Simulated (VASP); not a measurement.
# GaN: band structure

GaN, F-43m (no. 216), 2 atoms in the cell. RSCAN; PAW potentials Ga_d, N (PBE set).

What the run is for: bands; k points a path segment: 32; Route: KPOINTS_OPT.

## Input

INCAR:
```
METAGGA  = RSCAN          # meta-GGA
ISMEAR   = 0              # smearing method
SIGMA    = 0.03           # smearing width, eV
LWAVE    = False          # write WAVECAR
LCHARG   = False          # write CHGCAR
NBANDS   = 31             # bands
PREC     = Accurate       # precision mode
LASPH    = True           # aspherical terms in the spheres
LREAL    = False          # projectors in reciprocal space
ALGO     = Normal         # electronic algorithm
EDIFF    = 1E-7           # SCF threshold, eV
NELM     = 120            # most SCF steps
GGA_COMPAT= False        
ENCUT    = 640            # plane-wave cutoff, eV
EFERMI   = MIDGAP       
LMIXTAU  = True          
```

KPOINTS:
```
Automatic mesh
0
Gamma
  11 11 11
  0 0 0
```

KPOINTS_OPT:
```
path GXWKGLUWLK,UX
32
line-mode
reciprocal
 0.0000000000  0.0000000000  0.0000000000  G
 0.5000000000  0.0000000000  0.5000000000  X

 0.5000000000  0.0000000000  0.5000000000  X
 0.5000000000  0.2500000000  0.7500000000  W

 0.5000000000  0.2500000000  0.7500000000  W
 0.3750000000  0.3750000000  0.7500000000  K

 0.3750000000  0.3750000000  0.7500000000  K
 0.0000000000  0.0000000000  0.0000000000  G

 0.0000000000  0.0000000000  0.0000000000  G
 0.5000000000  0.5000000000  0.5000000000  L

 0.5000000000  0.5000000000  0.5000000000  L
 0.6250000000  0.2500000000  0.6250000000  U

 0.6250000000  0.2500000000  0.6250000000  U
 0.5000000000  0.2500000000  0.7500000000  W

 0.5000000000  0.2500000000  0.7500000000  W
 0.5000000000  0.5000000000  0.5000000000  L

 0.5000000000  0.5000000000  0.5000000000  L
 0.3750000000  0.3750000000  0.7500000000  K

 0.6250000000  0.2500000000  0.6250000000  U
 0.5000000000  0.0000000000  0.5000000000  X
```

POSCAR:
```
GaN
1.0
    0.0000000000      2.2535006075      2.2535006075
    2.2535006075      0.0000000000      2.2535006075
    2.2535006075      2.2535006075      0.0000000000
Ga N
1 1
Direct
    0.0000000000      0.0000000000      0.0000000000
    0.2500000000      0.2500000000      0.2500000000
```

Commands:
```
cat potpaw_PBE.64/Ga_d/POTCAR potpaw_PBE.64/N/POTCAR > POTCAR
mpirun -np 1 vasp_std > vasp.out
```

## Result

- Smallest gap over path and mesh (eV): 2.139
- Fermi level (eV): 6.023

Limits: rSCAN gaps are mostly well below measured ones.

VASP 6.6.1 took 705 s on 1 core (Intel Xeon Platinum 8375C @ 2.90GHz (Ice Lake)), a shared host.
